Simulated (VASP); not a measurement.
Input of a VASP 6.6.1 run:

The input INCAR:

```
SYSTEM = CoSi2
PREC     = Accurate       ! precision mode
ENCUT    = 520            ! plane-wave cutoff, eV
EDIFF    = 1E-6           ! SCF threshold, eV
ISMEAR   = 1              ! smearing method
SIGMA    = 0.1            ! smearing width, eV
LREAL    = .False.        ! projectors in reciprocal space
LASPH    = .True.         ! aspherical terms in the spheres
NELM     = 150            ! most SCF steps
ALGO     = Normal         ! electronic algorithm
ISIF     = 2              ! what is computed and relaxed
LWAVE    = .False.        ! write WAVECAR
LCHARG   = .False.        ! write CHGCAR
GGA      = PE             ! functional
IBRION   = 2              ! ionic algorithm
NSW      = 60             ! ionic steps
EDIFFG   = -0.02          ! ionic threshold
KPAR     = 4
```

File KPOINTS:

```
Automatic mesh
0
Gamma
  13 13 1
  0 0 0
```

Contents of POSCAR:

```
CoSi2
1.0
    3.8402969286      0.0000000000      0.0000000000
   -1.9201484643      3.3257946983      0.0000000000
    0.0000000000      0.0000000000     36.1600000000
Si Co
16 8
Direct
    0.6666666667      0.3333333333      0.1797566372
    0.3333333333      0.6666666667      0.2224557522
    0.0000000000      0.0000000000      0.2651548673
    0.6666666667      0.3333333333      0.3078539823
    0.3333333333      0.6666666667      0.3505530973
    0.0000000000      0.0000000000      0.3932522124
    0.6666666667      0.3333333333      0.4359513274
    0.3333333333      0.6666666667      0.4786504425
    0.0000000000      0.0000000000      0.5213495575
    0.6666666667      0.3333333333      0.5640486726
    0.3333333333      0.6666666667      0.6067477876
    0.0000000000      0.0000000000      0.6494469027
    0.6666666667      0.3333333333      0.6921460177
    0.3333333333      0.6666666667      0.7348451327
    0.0000000000      0.0000000000      0.7775442478
    0.6666666667      0.3333333333      0.8202433628
    0.0000000000      0.0000000000      0.2011061947
    0.3333333333      0.6666666667      0.2865044248
    0.6666666667      0.3333333333      0.3719026549
    0.0000000000      0.0000000000      0.4573008850
    0.3333333333      0.6666666667      0.5426991150
    0.6666666667      0.3333333333      0.6280973451
    0.0000000000      0.0000000000      0.7134955752
    0.3333333333      0.6666666667      0.7988938053
```

Potentials or basis: VASP PAW PBE potentials, release 64 (Si, Co).

Command:

```bash
$ cat potpaw_PBE.64/Si/POTCAR potpaw_PBE.64/Co/POTCAR > POTCAR
$ mpirun -np 4 vasp_std > vasp.out
```

What does it give for the band gap on the k mesh?

None (metal or under the smearing width).

Predict the energy gained by relaxing.

6.8 meV/atom.

Final structure:
```
CELL_PARAMETERS angstrom
3.84030 0.00000 0.00000
-1.92015 3.32579 0.00000
0.00000 0.00000 36.16000
ATOMIC_POSITIONS crystal
Si 0.66667 0.33333 0.18644
Si 0.33333 0.66667 0.22444
Si 0.00000 0.00000 0.26745
Si 0.66667 0.33333 0.30862
Si 0.33333 0.66667 0.35282
Si 0.00000 0.00000 0.39335
Si 0.66667 0.33333 0.43709
Si 0.33333 0.66667 0.47850
Si 0.00000 0.00000 0.52150
Si 0.66667 0.33333 0.56291
Si 0.33333 0.66667 0.60665
Si 0.00000 0.00000 0.64718
Si 0.66667 0.33333 0.69138
Si 0.33333 0.66667 0.73255
Si 0.00000 0.00000 0.77556
Si 0.66667 0.33333 0.81356
Co 0.00000 0.00000 0.20381
Co 0.33333 0.66667 0.28852
Co 0.66667 0.33333 0.37281
Co 0.00000 0.00000 0.45742
Co 0.33333 0.66667 0.54258
Co 0.66667 0.33333 0.62719
Co 0.00000 0.00000 0.71148
Co 0.33333 0.66667 0.79619
```

Spin polarisation is off, so any magnetic state and its effect on volume and gap are missing.

Timing: the PBE relaxation behind this (24 atoms in its input) took 66 min of wall time on 4 MPI ranks of Intel Xeon 6975P-C (Granite Rapids). The host was shared, so the time is rough.
